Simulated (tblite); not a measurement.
# GFN2-xTB (tblite) on WS2: a test of settings

Aim: start from a run with usual settings and see what each changed setting does to the results.

Program: tblite 0.8.0. Level of theory: GFN2-xTB (tblite), atoms fixed, no spin polarisation. These are calculated values, not measurements.

## Step 1: Starting point

Symmetry: P-6m2, No. 187, hexagonal system. The conventional cell has a = 3.180 Å, b = 3.180 Å, c = 30.833 Å, α = 90.00°, β = 90.00°, γ = 120.00°. Around W (site symmetry -6m2) lie 6 S at 2.41 Å. S (site symmetry 3m) has 3 W at 2.41 Å as nearest neighbours.

Coordinates:

```cif
data_structure
_symmetry_space_group_name_H-M 'P-6m2'
_symmetry_Int_Tables_number 187
_cell_length_a 3.1803
_cell_length_b 3.1803
_cell_length_c 30.8326
_cell_angle_alpha 90.000
_cell_angle_beta 90.000
_cell_angle_gamma 120.000
_cell_volume 270.07
loop_
_atom_site_label
_atom_site_type_symbol
_atom_site_symmetry_multiplicity
_atom_site_Wyckoff_symbol
_atom_site_fract_x
_atom_site_fract_y
_atom_site_fract_z
_atom_site_occupancy
W1 W 1 c 0.33333 0.66667 0.00000 1
S1 S 2 i 0.66667 0.33333 0.05058 1
```

The cell holds a single layer (2H monolayer) with vacuum along c; the form is built, and need not be the compound's stable one.

## Step 2: The reference run

The input, run.py:

```python
import json
from ase import Atoms
from ase.build import make_supercell
from ase.units import Bohr, GPa, Hartree
from tblite.interface import Calculator

atoms = Atoms(['W', 'S', 'S'],
              cell=[[3.180312, 0.0, 0.0], [-1.590156, 2.754231, 0.0], [0.0, 0.0, 30.832571]],
              scaled_positions=[[0.333333, 0.666667, 0.291899], [0.666667, 0.333333, 0.342481], [0.666667, 0.333333, 0.241317]],
              pbc=True)
cluster = make_supercell(atoms, [[3, 0, 0], [0, 3, 0], [0, 0, 1]])
calc = Calculator('GFN2-xTB', cluster.numbers, cluster.positions / Bohr, lattice=cluster.cell[:] / Bohr, periodic=cluster.pbc)
calc.set('temperature', 0.02 / Hartree)
calc.set('max-iter', 150)
res = calc.singlepoint()
levels = res.get('orbital-energies') * Hartree
nv = round(res.get('orbital-occupations').sum() / 2)
cells = len(cluster) // len(atoms)
out = {'energy_per_cell': res.get('energy') * Hartree / cells, 'homo': levels[nv - 1], 'lumo': levels[nv],
       'stress': (-res.get('virial') * Hartree / cluster.get_volume() / GPa).tolist(), 'charges': res.get('charges')[:len(atoms)].tolist(), 'electrons': 2 * nv / cells}
json.dump(out, open('results.json', 'w'))
for key, value in out.items():
    print(key, value)
```

Run with:

```sh
$ python run.py
```

The program printed:

```text
------------------------------------------------------------
  cycle        total energy    energy error   density error
------------------------------------------------------------
      1     -79.12126118611  -7.9345890E+01   5.0129319E-01
      2     -61.47263529174   1.7648626E+01   1.3424689E+00
      3     -82.06380139585  -2.0591166E+01   2.2942319E-01
      4     -79.99781870509   2.0659827E+00   3.7701457E-01
      5     -81.99330202027  -1.9954833E+00   1.6720163E-01
      6     -82.05764206917  -6.4340049E-02   8.9177959E-02
      7     -82.08105927744  -2.3417208E-02   1.1519520E-01
      8     -82.19436334573  -1.1330407E-01   5.6764430E-02
      9     -82.21960148617  -2.5238140E-02   2.5608977E-02
     10     -82.22342751187  -3.8260257E-03   1.4476283E-02
     11     -82.22833559336  -4.9080815E-03   6.0831587E-03
     12     -82.22865884715  -3.2325380E-04   1.7505703E-03
     13     -82.22867493668  -1.6089530E-05   2.4748101E-03
     14     -82.22870755904  -3.2622352E-05   1.5912249E-03
     15     -82.22872261304  -1.5054000E-05   3.7211845E-04
     16     -82.22872299351  -3.8047402E-07   2.9822961E-04
     17     -82.22872383384  -8.4032550E-07   1.5725161E-04
     18     -82.22872394902  -1.1518792E-07   6.3690833E-05
     19     -82.22872391161   3.7408711E-08   7.8218964E-05
     20     -82.22872402440  -1.1278152E-07   4.6066251E-05
     21     -82.22872404295  -1.8554829E-08   3.6550129E-05
     22     -82.22872404557  -2.6171847E-09   2.3206261E-05
     23     -82.22872404650  -9.3466213E-10   1.6486725E-05
------------------------------------------------------------

 total:                                   1.389 sec
energy_per_cell -248.61750581339533
homo -11.559272576655006
lumo -10.045782095571074
stress [[0.37195797160885546, 2.7644108616502987e-05, -3.1605270139652025e-09], [2.764410861654869e-05, 0.3719898229034277, -4.973502088810497e-10], [-3.160526995750178e-09, -4.97350173304604e-10, 1.6144640154629193]]
charges [-0.0845942369815692, 0.04229684141671576, 0.04229684145847054]
electrons 18.0
```

Wall time 2 s (1 thread of Intel Xeon at 2.60GHz (Ice Lake), shared host); peak memory 0.095 GiB.

Gap 1.51 eV. The 27 atoms of the cluster fold only a few k-points onto the zone centre, so gap and energy may not be converged in the cluster's size.

## Step 3: Change: accuracy = 10.0

run.py: that of step 2 with these lines changed.

```diff
@@ -14,2 +14,3 @@
 calc.set('max-iter', 150)
+calc.set('accuracy', 10.0)
 res = calc.singlepoint()
```

Run with:

```sh
$ python run.py
```

The program printed:

```text
------------------------------------------------------------
  cycle        total energy    energy error   density error
------------------------------------------------------------
      1     -79.12126393090  -7.9345892E+01   5.0129251E-01
      2     -61.47265133042   1.7648613E+01   1.3424649E+00
      3     -82.06379834577  -2.0591147E+01   2.2942531E-01
      4     -79.99781468046   2.0659837E+00   3.7701380E-01
      5     -81.99330166647  -1.9954870E+00   1.6720187E-01
      6     -82.05764249458  -6.4340828E-02   8.9177891E-02
      7     -82.08105992656  -2.3417432E-02   1.1519536E-01
      8     -82.19436355582  -1.1330363E-01   5.6764465E-02
      9     -82.21960167201  -2.5238116E-02   2.5608986E-02
     10     -82.22342769852  -3.8260265E-03   1.4476289E-02
     11     -82.22833578397  -4.9080855E-03   6.0831477E-03
     12     -82.22865903693  -3.2325296E-04   1.7505833E-03
     13     -82.22867512665  -1.6089715E-05   2.4748235E-03
     14     -82.22870774920  -3.2622555E-05   1.5912239E-03
     15     -82.22872280345  -1.5054248E-05   3.7211702E-04
     16     -82.22872318391  -3.8046620E-07   2.9823198E-04
     17     -82.22872402428  -8.4037016E-07   1.5722467E-04
------------------------------------------------------------

 total:                                   1.112 sec
energy_per_cell -248.61750574621934
homo -11.559534133127537
lumo -10.046039041913291
stress [[0.3721097572797929, 3.3426158344368326e-05, -5.195935844381732e-10], [3.3426158344414866e-05, 0.37209236229620823, 2.1117896023044115e-09], [-5.195935642811534e-10, 2.1117896425348965e-09, 1.6145124670041537]]
charges [-0.08481757762802478, 0.04243492367420292, 0.04243492373600947]
electrons 18.0
```

Wall time 1.7 s (1 thread of Intel Xeon at 2.60GHz (Ice Lake), shared host); peak memory 0.095 GiB.

Against the reference run the gap moves by 0.00 eV and the energy by 0.0 meV/atom.

## Step 4: Change: accuracy = 0.01

run.py: that of step 3 with these lines changed.

```diff
@@ -14,3 +14,3 @@
 calc.set('max-iter', 150)
-calc.set('accuracy', 10.0)
+calc.set('accuracy', 0.01)
 res = calc.singlepoint()
```

Run with:

```sh
$ python run.py
```

The program printed:

```text
------------------------------------------------------------
  cycle        total energy    energy error   density error
------------------------------------------------------------
      1     -79.12126118611  -7.9345890E+01   5.0129319E-01
      2     -61.47263529174   1.7648626E+01   1.3424689E+00
      3     -82.06380139585  -2.0591166E+01   2.2942319E-01
      4     -79.99781870509   2.0659827E+00   3.7701457E-01
      5     -81.99330202027  -1.9954833E+00   1.6720163E-01
      6     -82.05764206917  -6.4340049E-02   8.9177959E-02
      7     -82.08105927744  -2.3417208E-02   1.1519520E-01
      8     -82.19436334573  -1.1330407E-01   5.6764430E-02
      9     -82.21960148617  -2.5238140E-02   2.5608977E-02
     10     -82.22342751187  -3.8260257E-03   1.4476283E-02
     11     -82.22833559336  -4.9080815E-03   6.0831587E-03
     12     -82.22865884715  -3.2325380E-04   1.7505703E-03
     13     -82.22867493668  -1.6089530E-05   2.4748101E-03
     14     -82.22870755904  -3.2622352E-05   1.5912249E-03
     15     -82.22872261304  -1.5054000E-05   3.7211845E-04
     16     -82.22872299351  -3.8047402E-07   2.9822961E-04
     17     -82.22872383384  -8.4032550E-07   1.5725161E-04
     18     -82.22872394902  -1.1518792E-07   6.3690833E-05
     19     -82.22872391161   3.7408711E-08   7.8218964E-05
     20     -82.22872402440  -1.1278152E-07   4.6066251E-05
     21     -82.22872404295  -1.8554829E-08   3.6550129E-05
     22     -82.22872404557  -2.6171847E-09   2.3206261E-05
     23     -82.22872404650  -9.3466213E-10   1.6486725E-05
     24     -82.22872404449   2.0171171E-09   2.2680382E-05
     25     -82.22872404425   2.3966606E-10   2.1766500E-05
     26     -82.22872404557  -1.3201316E-09   1.8243817E-05
     27     -82.22872404690  -1.3382504E-09   8.0849005E-06
     28     -82.22872404710  -1.9998936E-10   3.3137303E-06
     29     -82.22872404712  -1.4665602E-11   2.4879769E-06
     30     -82.22872404713  -1.5859314E-11   1.3480583E-06
     31     -82.22872404714  -5.9827698E-12   1.5714282E-07
------------------------------------------------------------

 total:                                   1.745 sec
energy_per_cell -248.61750581532456
homo -11.559280417661984
lumo -10.045791771056818
stress [[0.3719765517926401, 1.3397527470093337e-05, 5.7928906564179e-10], [1.3397527470131303e-05, 0.37199183214926945, 9.126688740977389e-11], [5.792890826868885e-10, 9.126692027732703e-11, 1.614479286545237]]
charges [-0.08458950985278912, 0.04229509963234028, 0.04229510034875542]
electrons 18.0
```

Wall time 2.3 s (1 thread of Intel Xeon at 2.60GHz (Ice Lake), shared host); peak memory 0.097 GiB.

Against the reference run the gap moves by 0.00 eV and the energy by 0.0 meV/atom.

## Step 5: Change: mixer-damping = 0.7

run.py: that of step 4 with these lines changed.

```diff
@@ -14,3 +14,3 @@
 calc.set('max-iter', 150)
-calc.set('accuracy', 0.01)
+calc.set('mixer-damping', 0.7)
 res = calc.singlepoint()
```

Run with:

```sh
$ python run.py
```

The program printed:

```text
------------------------------------------------------------
  cycle        total energy    energy error   density error
------------------------------------------------------------
      1     -79.12126118611  -7.9345890E+01   5.0129319E-01
      2     -28.29239773931   5.0828863E+01   1.9954395E+00
      3     -80.00931398913  -5.1716916E+01   7.7873828E-01
      4     -72.90141521963   7.1078988E+00   5.8917129E-01
      5     -81.07145209541  -8.1700369E+00   3.2319313E-01
      6     -81.91613545313  -8.4468336E-01   1.1295963E-01
      7     -81.94396657532  -2.7831122E-02   1.1228719E-01
      8     -82.17187840786  -2.2791183E-01   8.7555348E-02
      9     -82.19340201284  -2.1523605E-02   6.7974712E-02
     10     -82.22186900116  -2.8466988E-02   1.7763150E-02
     11     -82.22530978421  -3.4407831E-03   1.5940725E-02
     12     -82.22822243981  -2.9126556E-03   6.5727791E-03
     13     -82.22847193266  -2.4949285E-04   3.0858048E-03
     14     -82.22854806344  -7.6130781E-05   3.5259399E-03
     15     -82.22867617234  -1.2810890E-04   3.1300261E-03
     16     -82.22871369971  -3.7527363E-05   9.6345784E-04
     17     -82.22870500805   8.6916551E-06   7.5681107E-04
     18     -82.22872253883  -1.7530777E-05   4.8225519E-04
     19     -82.22872359631  -1.0574791E-06   3.6469070E-04
     20     -82.22872359345   2.8605456E-09   3.4560880E-04
     21     -82.22872394896  -3.5550956E-07   1.7414871E-04
     22     -82.22872397971  -3.0753412E-08   1.4203648E-04
     23     -82.22872403316  -5.3446797E-08   6.6159007E-05
     24     -82.22872403462  -1.4596253E-09   6.2894523E-05
     25     -82.22872403349   1.1223875E-09   6.5431020E-05
     26     -82.22872403236   1.1302888E-09   6.7736677E-05
     27     -82.22872402154   1.0821623E-08   5.4771145E-05
     28     -82.22872404110  -1.9554676E-08   2.3357088E-05
     29     -82.22872404707  -5.9765313E-09   3.0840174E-06
------------------------------------------------------------

 total:                                   1.733 sec
energy_per_cell -248.61750581511777
homo -11.559268088777268
lumo -10.045779379909124
stress [[0.3719719046556957, 1.4191666696528302e-05, -4.757506490530331e-08], [1.4191666696581848e-05, 0.37198811302311485, -1.0729774591646513e-08], [-4.7575064887407376e-08, -1.072977455452648e-08, 1.6144745176154105]]
charges [-0.08458321672716218, 0.042293432602169265, 0.0422934281835181]
electrons 18.0
```

It took 2.3 s on 1 thread of Intel Xeon at 2.60GHz (Ice Lake), shared host; peak memory 0.096 GiB.

Against the reference run the gap moves by 0.00 eV and the energy by 0.0 meV/atom.

## Step 6: Change: accuracy = 1000.0

run.py: that of step 5 with these lines changed.

```diff
@@ -14,3 +14,3 @@
 calc.set('max-iter', 150)
-calc.set('mixer-damping', 0.7)
+calc.set('accuracy', 1000.0)
 res = calc.singlepoint()
```

Run with:

```sh
$ python run.py
```

The program printed:

```text
[... start of the log left out ...]
------------------------------------------------------------
  cycle        total energy    energy error   density error
------------------------------------------------------------
      1     0.2246283992406   0.0000000E+00             NaN
------------------------------------------------------------

tblite.exceptions.TBLiteRuntimeError: (sygvd) failed to solve eigenvalue problem. info=142
```

Run time: 0.74 s. Hardware: 1 thread of Intel Xeon at 2.60GHz (Ice Lake), shared host; peak memory 0.094 GiB.

The program failed.

## Step 7: Change: cluster = 1x1x1

run.py: that of step 6 with these lines changed.

```diff
@@ -10,3 +10,3 @@
               pbc=True)
-cluster = make_supercell(atoms, [[3, 0, 0], [0, 3, 0], [0, 0, 1]])
+cluster = make_supercell(atoms, [[1, 0, 0], [0, 1, 0], [0, 0, 1]])
 calc = Calculator('GFN2-xTB', cluster.numbers, cluster.positions / Bohr, lattice=cluster.cell[:] / Bohr, periodic=cluster.pbc)
@@ -14,3 +14,2 @@
 calc.set('max-iter', 150)
-calc.set('accuracy', 1000.0)
 res = calc.singlepoint()
```

Run with:

```sh
$ python run.py
```

The program printed:

```text
------------------------------------------------------------
  cycle        total energy    energy error   density error
------------------------------------------------------------
      1     -8.646843182611  -8.6718019E+00   9.9732164E-01
      2     -4.042430761040   4.6044124E+00   3.7270298E+00
      3     -8.968706285835  -4.9262755E+00   2.1706418E-01
      4     -8.387735059892   5.8097123E-01   4.8032233E-01
      5     -8.944639974522  -5.5690491E-01   1.7767323E-01
      6     -8.954825464434  -1.0185490E-02   1.0457656E-01
      7     -8.975807579374  -2.0982115E-02   5.3097990E-02
      8     -8.976705585887  -8.9800651E-04   4.8720276E-02
      9     -8.978555743417  -1.8501575E-03   3.2995540E-02
     10     -8.981639233861  -3.0834904E-03   4.7215700E-03
     11     -8.981642474143  -3.2402825E-06   4.2523735E-03
     12     -8.981656904176  -1.4430033E-05   4.3960185E-04
     13     -8.981657016388  -1.1221160E-07   3.5871902E-04
     14     -8.981656954438   6.1949844E-08   5.4228948E-04
     15     -8.981657070281  -1.1584316E-07   2.9132134E-04
     16     -8.981657037000   3.3281397E-08   4.2804786E-04
     17     -8.981657105439  -6.8439579E-08   1.1474348E-04
     18     -8.981657115655  -1.0215869E-08   2.6686343E-05
     19     -8.981657116969  -1.3141737E-09   1.8841967E-05
------------------------------------------------------------

 total:                                   0.095 sec
energy_per_cell -244.4033389483571
homo -10.58861111366959
lumo -9.661836589736897
stress [[4.123769078856011, 3.191220453270966e-05, -1.7020190399041108e-07], [3.19122045328238e-05, 4.123805786931788, -1.545645992195473e-07], [-1.7020190387909137e-07, -1.545645990752688e-07, 7.597759439811543]]
charges [-0.3563727240001957, 0.17819261670736342, 0.1781801072863668]
electrons 18.0
```

Run time: 0.69 s. Hardware: 1 thread of Intel Xeon at 2.60GHz (Ice Lake), shared host; peak memory 0.091 GiB.

Against the reference run the gap moves by -0.59 eV and the energy by +1404.7 meV/atom. One cell at the zone centre alone can't describe the crystal.

## Step 8: Change: cluster = 4x4x1

run.py: that of step 7 with these lines changed.

```diff
@@ -10,3 +10,3 @@
               pbc=True)
-cluster = make_supercell(atoms, [[1, 0, 0], [0, 1, 0], [0, 0, 1]])
+cluster = make_supercell(atoms, [[4, 0, 0], [0, 4, 0], [0, 0, 1]])
 calc = Calculator('GFN2-xTB', cluster.numbers, cluster.positions / Bohr, lattice=cluster.cell[:] / Bohr, periodic=cluster.pbc)
```

Run with:

```sh
$ python run.py
```

The program printed:

```text
------------------------------------------------------------
  cycle        total energy    energy error   density error
------------------------------------------------------------
      1     -140.2782860913  -1.4067763E+02   5.5248584E-01
      2     -108.5361960357   3.1742090E+01   1.5828315E+00
      3     -145.6962063831  -3.7160010E+01   1.7128569E-01
      4     -145.7922206555  -9.6014272E-02   8.0512271E-02
      5     -145.5616871653   2.3053349E-01   2.0791528E-01
      6     -145.9717634282  -4.1007626E-01   7.2453415E-02
      7     -145.9932795768  -2.1516149E-02   6.7449169E-02
      8     -146.1577474319  -1.6446786E-01   6.4043042E-02
      9     -146.1702513653  -1.2503933E-02   4.2245625E-02
     10     -146.1791796900  -8.9283246E-03   1.6511085E-02
     11     -146.1802370102  -1.0573203E-03   1.4648198E-02
     12     -146.1842054282  -3.9684180E-03   4.5264553E-03
     13     -146.1843743402  -1.6891200E-04   3.4599732E-03
     14     -146.1842906747   8.3665459E-05   2.4953429E-03
     15     -146.1844525655  -1.6189074E-04   7.9925302E-04
     16     -146.1844578756  -5.3100713E-06   1.3815504E-04
     17     -146.1844578051   7.0466285E-08   1.8051582E-04
     18     -146.1844579792  -1.7408166E-07   5.1716884E-05
     19     -146.1844580295  -5.0284200E-08   1.4068963E-05
------------------------------------------------------------

 total:                                   4.588 sec
energy_per_cell -248.617607387651
homo -11.674220578073287
lumo -10.16793144590873
stress [[0.5378194519153188, 1.276241834773307e-05, 8.811292494590776e-14], [1.2762418347711501e-05, 0.537834075522016, 5.51430663267e-13], [8.810227791472314e-14, 5.515267341822671e-13, 2.1349584968923234]]
charges [-0.05360734128757627, 0.026796279934933494, 0.026796279934173002]
electrons 18.0
```

Run time: 5.2 s. Hardware: 1 thread of Intel Xeon at 2.60GHz (Ice Lake), shared host; peak memory 0.11 GiB.

Against the reference run the gap moves by -0.01 eV and the energy by 0.0 meV/atom. Another cluster folds other k-points onto the zone centre, and changes which images the real-space sums reach.

## Step 9: What moved

| change | ends | gap (eV) | energy (meV/atom) | pressure (GPa) | time |
| --- | --- | --- | --- | --- | --- |
| none | converged | 1.51 | 0 | – | 2 s |
| accuracy = 10.0 | converged | 0.00 | 0.0 | – | 1.7 s |
| accuracy = 0.01 | converged | 0.00 | 0.0 | – | 2.3 s |
| mixer-damping = 0.7 | converged | 0.00 | 0.0 | – | 2.3 s |
| accuracy = 1000.0 | crashed | – | – | – | 0.74 s |
| cluster = 1x1x1 | converged | -0.59 | +1404.7 | – | 0.69 s |
| cluster = 4x4x1 | converged | -0.01 | 0.0 | – | 5.2 s |

The first row holds values, the others changes from it. Keys are the program's: temperature in eV (tblite) or K (CP2K), cutoffs in Ry, CUTOFP in Å. Among the numerical settings, cluster = 1x1x1 moves the energy most (+1404.7 meV/atom). 1 of the 6 changes gave no result. The changed runs test settings; they are no properties of the crystal.
